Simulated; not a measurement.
# LaCoO3 (Pm-3m): the equilibrium volume, part 2 of 2

At what volume is LaCoO3 (Pm-3m) free of pressure? The start comes from a prototype table, not from a measured structure.

DFT PBE+U (U_eff = 5 eV on Co 3d), scalar-relativistic, plane waves, PAW. The steps go on from the part before.

**3. Relaxing cell and atoms**

Input file input.yaml:

```yaml
crystal:
  lattice:
    - [3.83269186, 0.0, 0.0]
    - [0.0, 3.83269186, 0.0]
    - [0.0, 0.0, 3.83269186]
  atoms:
    - { symbol: La, position: [0.0, 0.0, 0.0] }
    - { symbol: Co, position: [0.5, 0.5, 0.5] }
    - { symbol: O, position: [0.0, 0.5, 0.5] }
    - { symbol: O, position: [0.5, 0.5, 0.0] }
    - { symbol: O, position: [0.5, 0.0, 0.5] }
basis:
  ecutwfc: 420
kpoints:
  mp_grid: { grid: [6, 6, 6] }
hamiltonian:
  xc: pbe
  hubbard: { sites: [{ species: Co, l: d, u_eff: 5.0 }] }
scf:
  occupations: { method: gaussian, width: 0.02 }
output:
  forces: true
  stress: true
  eigenvalues: true
relax:
  adjacent_minimum: "off"
  f_tol: 0.005
  max_steps: 80
  cell: { stress_tol: 0.05 }
```

Launch:

```sh
> dft run input.yaml --threads 8 --pin off --max-ram 14336MiB --backend cpu --events-out ev --progress --plain --runs-dir out
```

The log of the run:

```text
Warning: RAYON_NUM_THREADS=8 ignored (pool sized by the plan → 8); use --threads N
La: projections on atomic orbitals take those of the free atom [Kr 4d10] 4f0 5s2 5p6 5d1 6s2, of charge +0.00 (hamiltonian.pseudopotentials.projection_atoms); the dataset's partial waves leave at most 1.9e-5 of an orbital's norm unspanned inside its sphere
Co: projections on atomic orbitals take those of the free atom [Ne] 3s2 3p6 3d7 4s2, of charge +0.00 (hamiltonian.pseudopotentials.projection_atoms); the dataset's partial waves leave at most 1.4e-6 of an orbital's norm unspanned inside its sphere
O: projections on atomic orbitals take those of the free atom [He] 2s2 2p4, of charge +0.00 (hamiltonian.pseudopotentials.projection_atoms); the dataset's partial waves leave at most 1.9e-8 of an orbital's norm unspanned inside its sphere
Engine: dft, aarch64-unknown-linux-gnu
Pseudopotentials: kind: paw
Pseudopotential: La, paw, valence charge 11, recommended cutoff 420 eV (normal), La.paw
Pseudopotential: Co, paw, valence charge 17, recommended cutoff 420 eV (normal), Co.paw
Pseudopotential: O, paw, valence charge 6, recommended cutoff 420 eV (normal), O.paw
Functional definition: PBE
  parameter kappa = 0.804
  parameter beta = 0.06672455060314922
  exchange = pbe_x(kappa = kappa, mu = beta*pi^2/3)
  correlation = pbe_c(beta = beta)
Crystal: 5 atoms, lattice volume = 56.300 Å³
Basis set: ecut = 420 eV, 1141 PW (Γ), exchange–correlation on 54×54×54 points (8 copies of the dense FFT grid, shifted against one another)
Bands: 28, of which v1, the nominal top of the filled ones, is band 23 counted from 1 (22 counted from 0)
Symmetry: 48 space group operations
Space group: Pm-3m (ITA 221), of the structure as read, at distance tolerance 3.8e-5 Å
k-points: 20 of 216
Non-local potential: La, projectors of the file, l = 0: 3, l = 1: 2, l = 2: 2, l = 3: 3
Non-local potential: Co, projectors of the file, l = 0: 3, l = 1: 2, l = 2: 3, l = 3: 1
Non-local potential: O, projectors of the file, l = 0: 2, l = 1: 2, l = 2: 1
PAW form: soft (Blöchl's): semilocal exchange-correlation on the pseudo side does not see the compensation charge
PAW one-centre angular grid: La, 590 points (default); XC on 64 Gauss nodes
PAW one-centre angular grid: Co, 590 points (default); XC on 64 Gauss nodes
PAW one-centre angular grid: O, 110 points (default); XC on 64 Gauss nodes
Initial density: superposition of atomic densities (chi_scale 0.1, normalization cell, long waves kept (reshape's long-wave potential 0.00 eV rms))
Initial wavefunctions: pseudopotential atomic-orbital guess
Functional: x = pbe(κ = 0.804, μ = 0.2195149727645171), c = pbe(β = 0.06672455060314922)
SCF iter   1: F=—  HF=-13079.831204 eV  |F-HF|=—  |Δ(HF+E_count)|=         —  Δρ=2.83e-1  dr2=3.52e1  ethr=3.10e-3  ⟨swp⟩=3.8  Hψ=2140  notcnv=0
preconditioner: auto → Resta (q_TF=auto, 2.638 Å⁻¹)  ε∞=10.9  [insulator: Δε(μ)=0.023 eV  Ē_g=9.458 eV  σ=0.020 eV  W_gap=0.59  n_scr=18 (ndim 8)  ℏωp=29.7 eV  f_vac=0.000  D(μ)=4.99/eV (n_scr^D=56)  ε∞_Penn≈10.9]
SCF iter   2: F=—  HF=-13086.763183 eV  |F-HF|=—  |Δ(HF+E_count)|=    6.93e0  Δρ=6.50e-1  dr2=2.01e2  ethr=3.10e-3  ⟨swp⟩=5.2  Hψ=2166  notcnv=0  defer=16  recentre
preconditioner: auto → Kerker (q_TF=auto, 2.638 Å⁻¹)  [metal: Δε(μ)=0.011 eV  Ē_g=10.585 eV  σ=0.020 eV  W_gap=0.29  n_scr=18 (ndim 8)  ℏωp=29.7 eV  f_vac=0.000  D(μ)=14.21/eV (n_scr^D=256)]
SCF iter   3: F=—  HF=-13077.715056 eV  |F-HF|=—  |Δ(HF+E_count)|=    9.05e0  Δρ=6.39e-2  dr2=5.64e-1  ethr=3.10e-3  ⟨swp⟩=3.8  Hψ=1600  notcnv=0  defer=9
SCF iter   4: F=—  HF=-13078.462661 eV  |F-HF|=—  |Δ(HF+E_count)|=   7.48e-1  Δρ=5.61e-2  dr2=4.12e-1  ethr=1.23e-3  ⟨swp⟩=2.0  Hψ=800  notcnv=0  defer=16
SCF iter   5: F=—  HF=-13078.838159 eV  |F-HF|=—  |Δ(HF+E_count)|=   3.75e-1  Δρ=4.47e-2  dr2=2.49e-1  ethr=8.95e-4  ⟨swp⟩=2.7  Hψ=853  notcnv=0  defer=16
SCF iter   6: F=—  HF=-13079.639570 eV  |F-HF|=—  |Δ(HF+E_count)|=   8.01e-1  Δρ=2.82e-2  dr2=6.08e-1  ethr=5.42e-4  ⟨swp⟩=5.8  Hψ=1860  notcnv=0  defer=18
SCF iter   7: F=—  HF=-13079.554035 eV  |F-HF|=—  |Δ(HF+E_count)|=   8.55e-2  Δρ=2.06e-2  dr2=3.20e-1  ethr=5.42e-4  ⟨swp⟩=3.5  Hψ=796  notcnv=0  defer=19
SCF iter   8: F=—  HF=-13079.498908 eV  |F-HF|=—  |Δ(HF+E_count)|=   5.51e-2  Δρ=1.01e-2  dr2=8.24e-2  ethr=5.42e-4  ⟨swp⟩=4.7  Hψ=1097  notcnv=0  defer=19
SCF iter   9: F=—  HF=-13079.491500 eV  |F-HF|=—  |Δ(HF+E_count)|=   7.41e-3  Δρ=6.70e-3  dr2=3.89e-2  ethr=1.79e-4  ⟨swp⟩=3.5  Hψ=745  notcnv=0  defer=18
SCF iter  10: F=—  HF=-13079.482126 eV  |F-HF|=—  |Δ(HF+E_count)|=   9.37e-3  Δρ=1.40e-3  dr2=1.36e-3  ethr=8.45e-5  ⟨swp⟩=4.8  Hψ=1264  notcnv=0  defer=18
SCF iter  11: F=—  HF=-13079.481840 eV  |F-HF|=—  |Δ(HF+E_count)|=   2.87e-4  Δρ=4.26e-4  dr2=7.46e-5  ethr=2.95e-6  ⟨swp⟩=3.0  Hψ=1144  notcnv=0  defer=19
SCF iter  12: F=—  HF=-13079.481837 eV  |F-HF|=—  |Δ(HF+E_count)|=   2.69e-6  Δρ=1.10e-4  dr2=5.87e-6  ethr=1.62e-7  ⟨swp⟩=2.2  Hψ=924  notcnv=0  defer=19
SCF iter  13: F=—  HF=-13079.481839 eV  |F-HF|=—  |Δ(HF+E_count)|=   1.98e-6  Δρ=8.16e-5  dr2=2.66e-6  ethr=1.28e-8  ⟨swp⟩=2.8  Hψ=1001  notcnv=0  defer=20
SCF iter  14: F=-13079.481839 eV  HF=-13079.481839 eV  |F-HF|=4.65e-9  |Δ(HF+E_count)|=   2.28e-7  Δρ=1.14e-5  dr2=7.11e-8  ethr=2.17e-10  ⟨swp⟩=10.2  Hψ=3200  notcnv=0
SCF 1 converged in 14 iterations: F = -13079.481839 eV  dr2 = 7.11e-8
relax step   1: F+E_penalty+E_count = -13079.48183890 eV  Δ(F+E_penalty+E_count) = +0.000e0 eV  max|allowed force component| = 1.883e-29 eV/Å  Δτ_max = 0.0000 Å  P = -1.574 GPa  Ω = 56.300 Å³  (14 SCF iters, dr2 threshold 1.00e-7 eV, accepted)
Crystal: 5 atoms, lattice volume = 55.931 Å³
Basis set: ecut = 420 eV, 1045 PW (Γ), exchange–correlation on 54×54×54 points (8 copies of the dense FFT grid, shifted against one another)
Initial density: handed on by an earlier stage of this run
Initial wavefunctions: those handed on with the density
iter 1 solved again at ethr=4.83e-7 eV; its pass at ethr=3.10e-3 eV (dr2=2.22e-4 eV) is discarded
SCF iter   1: F=—  HF=-13079.485612 eV  |F-HF|=—  |Δ(HF+E_count)|=         —  Δρ=8.58e-4  dr2=2.30e-4  ethr=4.83e-7  ⟨swp⟩=2.9  Hψ=3440  notcnv=0
preconditioner: auto → Resta (q_TF=auto, 2.641 Å⁻¹)  ε∞=7.6  [insulator: Δε(μ)=1.202 eV  Ē_g=11.902 eV  σ=0.020 eV  W_gap=1.00  n_scr=18 (ndim 8)  ℏωp=30.6 eV  f_vac=0.000  D(μ)=0.00/eV (n_scr^D=0)  ε∞_Penn≈7.6]
SCF iter   2: F=—  HF=-13079.485605 eV  |F-HF|=—  |Δ(HF+E_count)|=   6.40e-6  Δρ=6.06e-4  dr2=1.34e-4  ethr=4.83e-7  ⟨swp⟩=2.0  Hψ=923  notcnv=0
SCF iter   3: F=—  HF=-13079.485590 eV  |F-HF|=—  |Δ(HF+E_count)|=   1.54e-5  Δρ=2.04e-4  dr2=1.03e-5  ethr=2.92e-7  ⟨swp⟩=2.0  Hψ=770  notcnv=0
SCF iter   4: F=—  HF=-13079.485596 eV  |F-HF|=—  |Δ(HF+E_count)|=   5.58e-6  Δρ=1.07e-4  dr2=4.34e-6  ethr=2.24e-8  ⟨swp⟩=2.0  Hψ=998  notcnv=0
SCF iter   5: F=-13079.485596 eV  HF=-13079.485596 eV  |F-HF|=4.80e-8  |Δ(HF+E_count)|=   2.46e-7  Δρ=2.01e-5  dr2=1.65e-7  ethr=1.09e-9  ⟨swp⟩=4.4  Hψ=2456  notcnv=0
SCF 2 converged in 5 iterations: F = -13079.485596 eV  dr2 = 1.65e-7
relax step   2: F+E_penalty+E_count = -13079.48559573 eV  Δ(F+E_penalty+E_count) = -3.757e-3 eV  max|allowed force component| = 1.825e-29 eV/Å  Δτ_max = 0.0000 Å  P = -0.268 GPa  Ω = 55.931 Å³  energy of the carried Pulay correction = +1.623e-3 eV  (5 SCF iters, dr2 threshold 5.00e-7 eV, accepted)
Crystal: 5 atoms, lattice volume = 55.856 Å³
iter 1 solved again at ethr=1.87e-8 eV; its pass at ethr=3.10e-3 eV (dr2=8.62e-6 eV) is discarded
SCF iter   1: F=—  HF=-13079.485992 eV  |F-HF|=—  |Δ(HF+E_count)|=         —  Δρ=1.67e-4  dr2=8.68e-6  ethr=1.87e-8  ⟨swp⟩=2.9  Hψ=3387  notcnv=0
preconditioner: auto → Resta (q_TF=auto, 2.641 Å⁻¹)  ε∞=7.6  [insulator: Δε(μ)=1.197 eV  Ē_g=11.909 eV  σ=0.020 eV  W_gap=1.00  n_scr=18 (ndim 8)  ℏωp=30.6 eV  f_vac=0.000  D(μ)=0.00/eV (n_scr^D=0)  ε∞_Penn≈7.6]
SCF iter   2: F=—  HF=-13079.485992 eV  |F-HF|=—  |Δ(HF+E_count)|=   8.58e-8  Δρ=1.11e-4  dr2=4.85e-6  ethr=1.87e-8  ⟨swp⟩=2.1  Hψ=885  notcnv=0
SCF iter   3: F=—  HF=-13079.485991 eV  |F-HF|=—  |Δ(HF+E_count)|=   4.86e-7  Δρ=4.45e-5  dr2=5.74e-7  ethr=1.05e-8  ⟨swp⟩=2.0  Hψ=752  notcnv=0
SCF iter   4: F=-13079.485991 eV  HF=-13079.485991 eV  |F-HF|=2.04e-8  |Δ(HF+E_count)|=   2.59e-7  Δρ=1.86e-5  dr2=1.39e-7  ethr=3.92e-10  ⟨swp⟩=6.3  Hψ=2457  notcnv=0
SCF 3 converged in 4 iterations: F = -13079.485991 eV  dr2 = 1.39e-7
relax step   3: F+E_penalty+E_count = -13079.48599132 eV  Δ(F+E_penalty+E_count) = -3.956e-4 eV  max|allowed force component| = 6.626e-30 eV/Å  Δτ_max = 0.0000 Å  P = +0.003 GPa  Ω = 55.856 Å³  energy of the carried Pulay correction = +1.956e-3 eV  (4 SCF iters, dr2 threshold 1.80e-7 eV, accepted)
Initial wavefunctions: pseudopotential atomic-orbital guess (no wavefunctions were taken with the density)
iter 1 solved again at ethr=2.11e-8 eV; its pass at ethr=3.10e-3 eV (dr2=9.71e-6 eV) is discarded
SCF iter   1: F=—  HF=-13079.483692 eV  |F-HF|=—  |Δ(HF+E_count)|=         —  Δρ=9.57e-5  dr2=9.85e-7  ethr=2.11e-8  ⟨swp⟩=4.2  Hψ=4081  notcnv=0
preconditioner: auto → Resta (q_TF=auto, 2.641 Å⁻¹)  ε∞=7.6  [insulator: Δε(μ)=1.195 eV  Ē_g=11.909 eV  σ=0.020 eV  W_gap=1.00  n_scr=18 (ndim 8)  ℏωp=30.6 eV  f_vac=0.000  D(μ)=0.00/eV (n_scr^D=0)  ε∞_Penn≈7.6]
SCF iter   2: F=—  HF=-13079.483691 eV  |F-HF|=—  |Δ(HF+E_count)|=   4.98e-7  Δρ=4.51e-5  dr2=3.16e-7  ethr=2.14e-9  ⟨swp⟩=2.0  Hψ=936  notcnv=0
SCF iter   3: F=—  HF=-13079.483691 eV  |F-HF|=—  |Δ(HF+E_count)|=   2.00e-7  Δρ=3.54e-5  dr2=2.78e-7  ethr=6.87e-10  ⟨swp⟩=2.0  Hψ=847  notcnv=0
SCF iter   4: F=—  HF=-13079.483691 eV  |F-HF|=—  |Δ(HF+E_count)|=   3.36e-8  Δρ=7.02e-6  dr2=1.21e-8  ethr=6.04e-10  ⟨swp⟩=2.0  Hψ=850  notcnv=0
SCF iter   5: F=—  HF=-13079.483691 eV  |F-HF|=—  |Δ(HF+E_count)|=  1.49e-10  Δρ=2.37e-6  dr2=1.60e-9  ethr=2.63e-11  ⟨swp⟩=2.0  Hψ=910  notcnv=0
SCF iter   6: F=—  HF=-13079.483691 eV  |F-HF|=—  |Δ(HF+E_count)|=   1.11e-9  Δρ=1.14e-6  dr2=5.29e-10  ethr=3.48e-12  ⟨swp⟩=2.0  Hψ=1010  notcnv=0
SCF iter   7: F=-13079.483691 eV  HF=-13079.483691 eV  |F-HF|=7.28e-12  |Δ(HF+E_count)|=  2.18e-11  Δρ=2.69e-7  dr2=2.41e-11  ethr=1.00e-12  ⟨swp⟩=4.6  Hψ=2466  notcnv=0
SCF 4 converged in 7 iterations: F = -13079.483691 eV  dr2 = 2.41e-11
relax step   4: F+E_penalty+E_count = -13079.48369131 eV  Δ(F+E_penalty+E_count) = +2.300e-3 eV  max|allowed force component| = 6.771e-30 eV/Å  Δτ_max = 0.0000 Å  P = -0.057 GPa  Ω = 55.856 Å³  stress off target by 5.68e-2 GPa  SCF on the basis re-selected at this cell (its energy is not comparable with the rows above)  (7 SCF iters)
basis re-selected at this cell: Δ(F+E_penalty+E_count) = +2.300e-3 eV, ΔP = -0.060 GPa vs the last step (what re-selecting the basis moved, of the pressure what is left beyond the Pulay correction that the steps carried, after the strain that the cell walked since its last selection, with what the two solves' SCF thresholds leave and, on support functions, any second-order correction that the steps lacked; it is no measure of the basis error at this ecutwfc). This SCF's stress stands 5.68e-2 GPa from its target on what of the cell is left free (relax.cell.stress_tol is 5.00e-2 GPa) and its largest allowed force component is 6.77e-30 eV/Å (relax.f_tol is 5.00e-3 eV/Å): not within both, so this SCF does not close the relaxation
Crystal: 5 atoms, lattice volume = 55.840 Å³
iter 1 solved again at ethr=9.10e-10 eV; its pass at ethr=3.10e-3 eV (dr2=4.19e-7 eV) is discarded
SCF iter   1: F=—  HF=-13079.483765 eV  |F-HF|=—  |Δ(HF+E_count)|=         —  Δρ=3.70e-5  dr2=4.28e-7  ethr=9.10e-10  ⟨swp⟩=2.9  Hψ=3341  notcnv=0
preconditioner: auto → Resta (q_TF=auto, 2.642 Å⁻¹)  ε∞=7.6  [insulator: Δε(μ)=1.196 eV  Ē_g=11.911 eV  σ=0.020 eV  W_gap=1.00  n_scr=18 (ndim 8)  ℏωp=30.6 eV  f_vac=0.000  D(μ)=0.00/eV (n_scr^D=0)  ε∞_Penn≈7.6]
SCF iter   2: F=—  HF=-13079.483765 eV  |F-HF|=—  |Δ(HF+E_count)|=   1.31e-8  Δρ=2.60e-5  dr2=2.48e-7  ethr=9.10e-10  ⟨swp⟩=2.0  Hψ=893  notcnv=0
SCF iter   3: F=—  HF=-13079.483765 eV  |F-HF|=—  |Δ(HF+E_count)|=   2.77e-8  Δρ=8.82e-6  dr2=1.96e-8  ethr=5.38e-10  ⟨swp⟩=2.0  Hψ=770  notcnv=0
SCF iter   4: F=—  HF=-13079.483765 eV  |F-HF|=—  |Δ(HF+E_count)|=   1.06e-8  Δρ=4.66e-6  dr2=8.40e-9  ethr=1.76e-11  ⟨swp⟩=5.3  Hψ=2064  notcnv=0
SCF iter   5: F=-13079.483765 eV  HF=-13079.483765 eV  |F-HF|=5.46e-11  |Δ(HF+E_count)|=  5.69e-10  Δρ=8.58e-7  dr2=2.98e-10  ethr=1.76e-11  ⟨swp⟩=4.0  Hψ=1854  notcnv=0
SCF 5 converged in 5 iterations: F = -13079.483765 eV  dr2 = 2.98e-10
relax step   5: F+E_penalty+E_count = -13079.48376509 eV  Δ(F+E_penalty+E_count) = -7.379e-5 eV  max|allowed force component| = 5.430e-29 eV/Å  Δτ_max = 0.0000 Å  P = -0.001 GPa  Ω = 55.840 Å³  energy of the carried Pulay correction = +7.095e-5 eV  (5 SCF iters, dr2 threshold 8.08e-9 eV, accepted)
iter 1 solved again at ethr=2.36e-8 eV; its pass at ethr=3.10e-3 eV (dr2=1.09e-5 eV) is discarded
SCF iter   1: F=—  HF=-13079.483756 eV  |F-HF|=—  |Δ(HF+E_count)|=         —  Δρ=1.27e-6  dr2=6.50e-10  ethr=2.36e-8  ⟨swp⟩=4.2  Hψ=3998  notcnv=0
eigensolver tolerance schedule: the retry pair's looser diagonalisation over-reported the residual by 16694.87 of it (diagonalisation noise at 0.15 of the residual, at the tolerance the schedule requests for it); recorded, not acted on — ethr = c·dr2/N_el stays at c = 1.0e-1
SCF iter   2: F=—  HF=-13079.483765 eV  |F-HF|=—  |Δ(HF+E_count)|=   8.59e-6  Δρ=1.48e-6  dr2=7.88e-10  ethr=1.41e-12  ⟨swp⟩=3.5  Hψ=1451  notcnv=0
SCF iter   3: F=—  HF=-13079.483765 eV  |F-HF|=—  |Δ(HF+E_count)|=  6.91e-11  Δρ=4.32e-7  dr2=7.45e-11  ethr=1.41e-12  ⟨swp⟩=2.2  Hψ=794  notcnv=0
SCF iter   4: F=—  HF=-13079.483765 eV  |F-HF|=—  |Δ(HF+E_count)|=  6.55e-11  Δρ=6.14e-7  dr2=1.14e-10  ethr=1.00e-12  ⟨swp⟩=6.5  Hψ=2363  notcnv=0
SCF iter   5: F=-13079.483765 eV  HF=-13079.483765 eV  |F-HF|=3.64e-12  |Δ(HF+E_count)|=  1.09e-11  Δρ=1.12e-7  dr2=4.47e-12  ethr=1.00e-12  ⟨swp⟩=3.0  Hψ=2089  notcnv=0
SCF 6 converged in 5 iterations: F = -13079.483765 eV  dr2 = 4.47e-12
relax step   6: F+E_penalty+E_count = -13079.48376509 eV  Δ(F+E_penalty+E_count) = -2.037e-10 eV  max|allowed force component| = 2.912e-29 eV/Å  Δτ_max = 0.0000 Å  P = -0.002 GPa  Ω = 55.840 Å³  stress off target by 1.86e-3 GPa  SCF on the basis re-selected at this cell (its energy is not comparable with the rows above)  (5 SCF iters)
basis re-selected at this cell: Δ(F+E_penalty+E_count) = -2.037e-10 eV, ΔP = -0.001 GPa vs the last step (what re-selecting the basis moved, of the pressure what is left beyond the Pulay correction that the steps carried, after the strain that the cell walked since its last selection, with what the two solves' SCF thresholds leave and, on support functions, any second-order correction that the steps lacked; it is no measure of the basis error at this ecutwfc). This SCF's stress stands 1.86e-3 GPa from its target on what of the cell is left free (relax.cell.stress_tol is 5.00e-2 GPa) and its largest allowed force component is 2.91e-29 eV/Å (relax.f_tol is 5.00e-3 eV/Å): within both
SCF converged after 5 iterations
Free energy (F): -13079.483765 eV
Harris-Foulkes:  -13079.483765 eV  (|F-HF|=3.64e-12)
Internal energy: -13079.483765 eV  (E = F + TS)
E sigma→0 (E₀):  -13079.483765 eV
Fermi energy:    13.072495 eV
--- Per-component energies (eV) ---
  E_band       = -266.191578
  E_kinetic    = 1166.548410
  E_local      = -4982.237240  (includes V_loc(G=0)·N_el)
  E_nonlocal   = 693.140279
  E_hartree    = 2077.508119
  E_xc         = -519.970403
  E_vxc        = -635.737262  (∫ρ·V_xc dr)
  E_hubbard    = 2.270130  (on-site DFT+U / exact-exchange correction)
  E_vhub       = -13.611093  (the Hubbard potential's part of the band-sum identity)
  E_paw        = -7401.176767  (= ΣΔE_a)
  E_vpaw       = -649.318181  (= ΣTr[D̂ρ^β])
  E_aug_tail   = 0.007147  (compensation charges beyond the density's cutoff)
  E_ewald      = -4115.573438
  E_smearing   = -0.000000  (= −TS)
  E_closure    = 0.000000  (closes the sum)
  Σ components = -13079.483765   (vs F -13079.483765, Δ=0.00e0)
--- Forces (eV/Å), atoms counted from 1 ---
  atom   1  La     0.00000000    -0.00000000     0.00000000
  atom   2  Co     0.00000000    -0.00000000     0.00000000
  atom   3  O      0.00000000    -0.00000000     0.00000000
  atom   4  O      0.00000000     0.00000000    -0.00000000
  atom   5  O      0.00000000     0.00000000    -0.00000000
  max |Σ_I F_I| component: 4.37e-29 eV/Å
--- Stress (GPa, compression-positive) ---
       -0.001863      -0.000000       0.000000
       -0.000000      -0.001863       0.000000
        0.000000       0.000000      -0.001863
  P = ⅓ Tr σ = -0.0019 GPa (-0.019 kbar)
--- Band table (eV; the first three rows and the last of 20) ---
  k-point 0: bands = ["-82.0908", "-45.3563", "-45.3563", "-45.3563", "-17.8188", "-5.2658", "-3.7117", "-3.7117", "-1.3494", "-1.3494", "-1.3494", "8.9289", "8.9289", "8.9289", "9.2167", "9.2167", "9.2167", "11.1330", "11.1330", "11.1330", "12.3778", "12.3778", "12.3778", "13.6704", "13.6704", "16.2049", "16.2049", "17.1341"]
  k-point 1: bands = ["-82.0909", "-45.3566", "-45.3563", "-45.3563", "-17.7983", "-5.3412", "-3.8816", "-3.6971", "-1.3169", "-1.3169", "-1.0525", "8.5980", "8.7744", "8.7744", "9.0635", "9.0635", "9.2220", "10.7970", "11.2856", "11.2856", "11.5698", "12.3327", "12.3327", "13.6757", "14.4038", "16.5245", "16.6323", "17.1263"]
  k-point 2: bands = ["-82.0909", "-45.3571", "-45.3562", "-45.3562", "-17.7568", "-5.5623", "-4.0141", "-3.6674", "-1.2503", "-1.2503", "-0.6003", "8.0589", "8.5301", "8.5301", "8.7414", "8.7414", "9.2327", "10.2537", "10.5847", "11.5129", "11.5129", "12.3212", "12.3212", "13.6802", "15.1824", "16.8281", "17.0636", "17.1112"]
  k-point 19: bands = ["-82.0910", "-45.3571", "-45.3571", "-45.3571", "-17.6072", "-4.0595", "-4.0595", "-4.0595", "-1.9564", "-1.9564", "-1.9564", "6.2302", "7.9465", "7.9465", "7.9465", "8.4256", "8.4256", "12.4371", "12.4371", "12.4371", "12.4745", "12.4745", "12.4745", "17.0167", "17.0167", "17.0167", "17.2479", "17.4088"]
Occupation matrices written to <dir>
--- Relaxed structure (4 steps of the walk, 4 accepted, 2 SCFs on fresh bases) ---
  F+E_penalty+E_count = -13079.48376509 eV   max|allowed force component| = 2.912e-29 eV/Å   (the final SCF, on the basis selected at the relaxed cell)
  cell:  # Å, volume = 55.8398 Å³
    - [3.8222108756001845, 3.0493890786131233e-34, -6.419766481290786e-35]
    - [3.0493890786131233e-34, 3.8222108756001845, 0.0]
    - [-6.419766481290786e-35, 0.0, 3.8222108756001845]
  atoms:
    - { symbol: La, position: [-1.998879324427041e-36, 7.638925077664924e-37, -3.9257859079253397e-38] }
    - { symbol: Co, position: [0.5, 0.5, 0.5] }
    - { symbol: O, position: [9.487315947957604e-38, 0.5, 0.5] }
    - { symbol: O, position: [0.5, 0.5, -3.9257859068779417e-38] }
    - { symbol: O, position: [0.5, -2.175539690213176e-37, 0.5] }
```

It took 4.3 s on 8 threads of Arm Neoverse V1, shared host; peak memory 0.49 GiB.

The steps of the relaxation:

```csv
step,energy from step 1 (meV/atom),largest force component (eV/Å),pressure (GPa),volume (Å³/atom)
1,0.0,0.000,-1.57,11.260
2,-0.8,0.000,-0.27,11.186
3,-0.8,0.000,0.00,11.171
4,-0.4,0.000,-0.06,11.171
5,-0.4,0.000,0.00,11.168
6,-0.4,0.000,0.00,11.168
```

Step 1 is the start. Step 4 repeats a cell on a basis chosen anew, so the energy can jump there without a move. Step 6 repeats the geometry before it on a plane-wave basis chosen anew for the final cell, which leaves the energy as it was.

This gives: volume 11.168 Å³/atom, pressure 0.00 GPa, gap on the mesh 1.20 eV.

**4. The cell, before and after**

How the cell compares, before and after:

| cell as typed | before | after | change |
| --- | --- | --- | --- |
| a (Å) | 3.833 | 3.822 | -0.3 % |
| b (Å) | 3.833 | 3.822 | -0.3 % |
| c (Å) | 3.833 | 3.822 | -0.3 % |
| volume (Å³/atom) | 11.260 | 11.168 | -0.8 % |
| shortest distance (Å) | 1.916 | 1.911 | -0.3 % |
| space group | Pm-3m | Pm-3m | same |

**5. Summary of results**

This closing draws on all 2 parts. Changes of volume or cell count from the first structure of part 1.

```
         quantity                                                                      value
           volume                                                             11.168 Å³/atom
         pressure                                                                   0.00 GPa
conventional cell  a = 3.822 Å, b = 3.822 Å, c = 3.822 Å, α = 90.00°, β = 90.00°, γ = 90.00°
  gap on the mesh                                                                    1.20 eV
```

From the first run shown, the volume went from 11.26 to 11.17 Å³/atom (-0.8 %) in 2 runs, where the pressure is zero within 0.01 GPa.

Spin-orbit coupling is left out, though the cell holds La; it can move the gap.
